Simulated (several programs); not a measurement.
What each method gives for SrFBr (Janus 1T monolayer)

SrFBr (Janus 1T monolayer), relaxed with r2SCAN in the unnamed code, was computed with several methods. The sheet's in-plane cell has a = 4.111 Å, b = 4.111 Å (γ = 120.0°), and its outermost atoms lie 2.65 Å apart along the normal. Around Sr lie 3 F at 2.52 Å and 3 Br at 2.98 Å; around F lie 3 Sr at 2.52 Å; around Br lie 3 Sr at 2.98 Å. Spin-unpolarised throughout. Whether this structure exists isn't addressed.

```cif
data_structure
_symmetry_space_group_name_H-M 'P 1'
_symmetry_Int_Tables_number 1
_cell_length_a 4.1105
_cell_length_b 4.1105
_cell_length_c 30.2411
_cell_angle_alpha 90.000
_cell_angle_beta 90.000
_cell_angle_gamma 120.000
_cell_volume 442.51
loop_
_atom_site_label
_atom_site_type_symbol
_atom_site_fract_x
_atom_site_fract_y
_atom_site_fract_z
_atom_site_occupancy
Sr1 Sr 0.00000 0.00000 0.30833 1
F1 F 0.33333 0.66667 0.33604 1
Br1 Br 0.66667 0.33333 0.24846 1
```
Periodic in the plane only; c spans the vacuum.

Gaps and times are for a single point on this cell. Times are rough, from shared hosts (Arm Neoverse V1; Intel Xeon Platinum 8375C CPU @ 2.90GHz), and each method has its own mesh and cell size. PM6 (MOPAC), PM7 (MOPAC), GFN1-xTB (tblite), GFN2-xTB (tblite) treat a cluster of cells at its zone centre, which samples few k points: where these miss a band edge, the gap comes out too large for that reason alone. Gaps from k meshes are read at a limited set of points (mesh, symmetry points, PBE's band edges), so each method's own least gap may be somewhat smaller. xTB and the PM methods were fitted mostly to molecules, and can miss a solid's gap by electronvolts. Minimal bases can be far off for gaps. Times of the plane-wave rungs are withheld (a dash), since they come from other jobs, hosts and meshes; the meshes of hybrids and Hartree-Fock don't converge their gaps to the digits shown. GLLB-SC's gap includes the derivative discontinuity. d marks a direct gap, i an indirect one (no mark: not told apart).

```json
{"method": "PM6 (MOPAC)", "kind": "semi-empirical", "gap (eV)": "9.89", "atoms computed": "cluster", "processor time": "–"}
{"method": "PM7 (MOPAC)", "kind": "semi-empirical", "gap (eV)": "8.47", "atoms computed": "cluster", "processor time": "–"}
{"method": "GFN1-xTB (tblite)", "kind": "tight binding", "gap (eV)": "3.39", "atoms computed": "cluster", "processor time": "–"}
{"method": "GFN2-xTB (tblite)", "kind": "tight binding", "gap (eV)": "3.29", "atoms computed": "cluster", "processor time": "–"}
{"method": "light PBE (260 eV, its own mesh)", "kind": "light plane-wave", "gap (eV)": "3.82 d", "atoms computed": "3", "processor time": "4.4 s"}
{"method": "PBE/single zeta (GPAW)", "kind": "small basis", "gap (eV)": "3.95 d", "atoms computed": "3", "processor time": "–"}
{"method": "LDA", "kind": "semilocal", "gap (eV)": "3.86 d", "atoms computed": "3", "processor time": "–"}
{"method": "PBE", "kind": "semilocal", "gap (eV)": "3.84 d", "atoms computed": "3", "processor time": "–"}
{"method": "GLLB-SC (GPAW)", "kind": "model potential", "gap (eV)": "8.96", "atoms computed": "3", "processor time": "–"}
{"method": "r2SCAN", "kind": "semilocal", "gap (eV)": "4.47 d", "atoms computed": "3", "processor time": "–"}
{"method": "PBE+SOC", "kind": "semilocal", "gap (eV)": "3.68 d", "atoms computed": "3", "processor time": "–"}
{"method": "HSE06", "kind": "hybrid", "gap (eV)": "4.83 d", "atoms computed": "3", "processor time": "–"}
{"method": "PBE0", "kind": "hybrid", "gap (eV)": "5.50 d", "atoms computed": "3", "processor time": "–"}
{"method": "r2SCANh", "kind": "hybrid", "gap (eV)": "5.04 d", "atoms computed": "3", "processor time": "–"}
{"method": "LC-ωPBE", "kind": "hybrid", "gap (eV)": "8.74 d", "atoms computed": "3", "processor time": "–"}
{"method": "HSE06+SOC", "kind": "hybrid", "gap (eV)": "4.66 d", "atoms computed": "3", "processor time": "–"}
```

Against HSE06 (4.83 eV) the nearest gap at the points sampled is that of HSE06+SOC (-0.17 eV) and the farthest that of PM6 (MOPAC) (+5.06 eV). HSE06 is only a yardstick of convenience: for gaps this wide it usually falls short of measured ones, so a larger value can be the better one.

Only the rows marked +SOC include spin-orbit coupling.
